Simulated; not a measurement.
**5 guesses for WCl₂F₂ and where they end**

Computed with DFT PBE, scalar-relativistic, plane waves, PAW. All cells share a 420 eV cutoff and Γ-centred k meshes spaced at most about 0.3 Å⁻¹ (about 0.25 or finer for metals, 2π included). Collinear spin in cells that started with moments and kept them past the coarse steps, no spin elsewhere.

Each guess was relaxed in cell and atoms at zero pressure, within the symmetry of its start. These are static total energies at zero pressure. Coordination counts Cl or F atoms around W (for each partner element, those within 1.25 times its shortest distance or 1.15 times the sum of covalent radii, where it is the nearest in units of that sum or under 1.3; a plus sign parts groups by distance over the sum of covalent radii; the shortest distance is added where it exceeds 1.18 times the sum of covalent radii).

| guess | made from | start group | V start (Å³/atom) | end group | V end (Å³/atom) | coordination at the end | gap on mesh (eV) | largest moment (μB) | E over the lowest end (meV/atom) |
| --- | --- | --- | --- | --- | --- | --- | --- | --- | --- |
| 1 | CeMg2Si2 type | P4/mmm | 21.5 | P4/mmm | 21.4 | W 8 from 2.6 Å | 0 | 1.9 | 950 |
| 2 | Nd2TeS2 type | P-3m1 | 20.0 | P-3m1 | 18.7 | W 6+6 | 0 | 1.1 | 10 |
| 3 | DySi2Ru2 type | I4/mmm | 19.0 | ? | ? | ? | ? | ? | ? |
| 4 | EuSi2Au2 type | I4/mmm | 18.5 | I4/mmm | 17.4 | W 2+8 | 0 | - | 0 |
| 5 | Sc2BC2 type | I4/mmm | 16.5 | I4/mmm | 18.2 | W 2+8 | 0 | - | 134 |

Guess 3 as it starts:

```
W Cl F
1.0
    -2.18372    2.18372    4.96901
     2.18372   -2.18372    4.96901
     2.18372    2.18372   -4.96901
W Cl F
1 2 2
Cartesian
  0.0000 0.0000 0.0000
  0.0000 0.0000 3.5181
  0.0000 0.0000 6.4200
  0.0000 2.1837 2.4845
  2.1837 0.0000 2.4845
```

**Question.** Predict the end of this guess and its energy over the lowest end.

**Answer.** It ends in space group I4/mmm (No. 139), with a = 3.046 Å, c = 15.269 Å, 14.2 Å³/atom and no gap, with moments up to 0.7 μB. It lies 0.69 eV/atom over the lowest end, above guess 5 and below guess 1. Counting Cl or F atoms around W, this end has W 8 and the lowest (guess 4) has W 2+8.

```
W Cl F
1.0
    -1.52286    1.52286    7.63466
     1.52286   -1.52286    7.63466
     1.52286    1.52286   -7.63466
W Cl F
1 2 2
Direct
  0.00000 0.00000 0.00000
  0.40303 0.40303 0.00000
  0.59697 0.59697 0.00000
  0.75000 0.25000 0.50000
  0.25000 0.75000 0.50000
```

Formation energies are uncorrected and refer to the elements' standard structures at the same level (Cl₂, F₂ as molecules).

**Question.** Is the lowest end bound against the elements?

**Answer.** Yes: its formation energy is −0.59 eV/atom. A negative formation energy is needed for stability but isn't enough: competing phases decide.

For metals, differences of a few meV/atom aren't resolved. Weakly bound directions are ill-defined at this level, which has no dispersion term (P-3m1, I4/mmm at 18.2 Å³/atom, I4/mmm at 14.2 Å³/atom, P4/mmm), and this can change margins and order among such cells. These runs have no spin–orbit coupling, which can matter for W. A magnetic state wasn't ruled out in cells without spin, among them I4/mmm at 17.4 Å³/atom, I4/mmm at 18.2 Å³/atom. The magnetic state reached may not be the lowest. Cells relaxed within their symmetry can be saddle points. A lower structure may well exist outside this small set. Some candidate types were left out of the draw beforehand, so a known form may be missing.

Timing: 5 of the runs behind this (PBE cell relaxation; inputs of 5 atoms) needed 52 s to 17 min of wall time each (median 11 min), on one thread of Intel Xeon at 2.7 GHz. Launch command: `dft run input.yaml --threads 1 --pin off --max-ram 2560MiB --backend cpu --events-out ev --progress --plain --runs-dir out`. The hosts were shared with other jobs. The program was a development build.
